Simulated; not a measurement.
What does this script print? It uses an electronic-structure code through its Python package.

Script `zrh3_transition.py`:
```python
"""Pressure at which two phases of ZrH3 cross."""

import logging
import sys

import dft as az
import numpy as np
from tabulate import tabulate

logging.basicConfig(stream=sys.stdout, format="%(levelname)s:%(name)s:%(message)s")
log = logging.getLogger("calc")
log.setLevel(logging.INFO)

FUNCTIONAL = "LDA"
KSPACING = 0.15
SMEARING = "fermi_dirac"
WIDTH_EV = 0.05


def reo3(first, second, a):
    return (
        az.Lattice.cubic(a)
        .space_group(221)
        .atom(first, [0, 0, 0])
        .atom(second, [0.5, 0, 0])
    )


def cu3au(a_site, b_site, a):
    return (
        az.Lattice.cubic(a)
        .space_group(221)
        .atom(a_site, [0, 0, 0])
        .atom(b_site, [0, 0.5, 0.5])
    )


def run_phase(name, crystal, pressure=0.0):
    calc = (
        crystal.calculation()
        .basis(31 * az.Ry)
        .functional(FUNCTIONAL)
        .kpoints(spacing=KSPACING)
        .occupations(SMEARING, width=WIDTH_EV)
    )
    calc = calc.relax(force_tolerance=0.03, cell=True, pressure=pressure)
    return calc.run()


def volume_per_atom(outcome):
    return abs(np.linalg.det(outcome.lattice.cell_ang)) / len(outcome.lattice.sites)


def main() -> None:
    phases = {}
    phases["ReO3"] = reo3("Zr", "H", 3.41)
    phases["Cu3Au"] = cu3au("Zr", "H", 3.13)

    # H = E + PV, with 1 eV per cubic angstrom equal to 160.2 GPa
    pressures = [0, 10, 20, 30]
    enthalpy, volume = {name: [] for name in phases}, {name: [] for name in phases}
    for p in pressures:
        for name, crystal in phases.items():
            o = run_phase(name, crystal, pressure=p)
            volume[name].append(volume_per_atom(o))
            enthalpy[name].append(o.report["energy_sigma0_ev"] / len(o.lattice.sites) + p * volume[name][-1] / 160.21766)
    gap = np.array(enthalpy["Cu3Au"]) - np.array(enthalpy["ReO3"])
    rows = [(p, va, vb, 1000 * d) for p, va, vb, d in zip(pressures, volume["ReO3"], volume["Cu3Au"], gap)]
    print(tabulate(rows, headers=["P (GPa)", "V ReO3 (A^3/atom)", "V Cu3Au (A^3/atom)", "H(Cu3Au) - H(ReO3) (meV/atom)"], floatfmt=".4f", tablefmt="psql"))
    crossings = [p0 - g0 * (p1 - p0) / (g1 - g0) for p0, p1, g0, g1 in zip(pressures, pressures[1:], gap, gap[1:]) if g0 * g1 < 0]
    print("crossing near", [round(float(p), 1) for p in crossings], "GPa") if crossings else print("no crossing in this range")


if __name__ == "__main__":
    main()
```

```console
$ python zrh3_transition.py
+-----------+---------------------+----------------------+---------------------------------+
|   P (GPa) |   V ReO3 (A^3/atom) |   V Cu3Au (A^3/atom) |   H(Cu3Au) - H(ReO3) (meV/atom) |
|-----------+---------------------+----------------------+---------------------------------|
|         0 |             13.9755 |               7.2300 |                       -567.4952 |
|        10 |             12.2574 |               6.7921 |                       -943.9718 |
|        20 |             11.1913 |               6.4540 |                      -1260.5532 |
|        30 |             10.4222 |               6.1782 |                      -1539.9238 |
+-----------+---------------------+----------------------+---------------------------------+
no crossing in this range
```

Notes:
- Total energies depend on the potentials; only differences at equal settings carry meaning.
- At a fixed pressure a relaxation lowers the enthalpy F + PV, while F alone can rise.
- Only these two structures are compared, at zero temperature and with their symmetry kept; either may be hypothetical, and another phase may be lower than both. Differences under 10 to 15 meV an atom lie within the error of mesh and functional.
- The cells are prototypes set up for this calculation and needn't exist.
- Finished in 2.2 min on 1 thread of Arm Neoverse V1, on a shared host, peak memory 0.41 GiB.
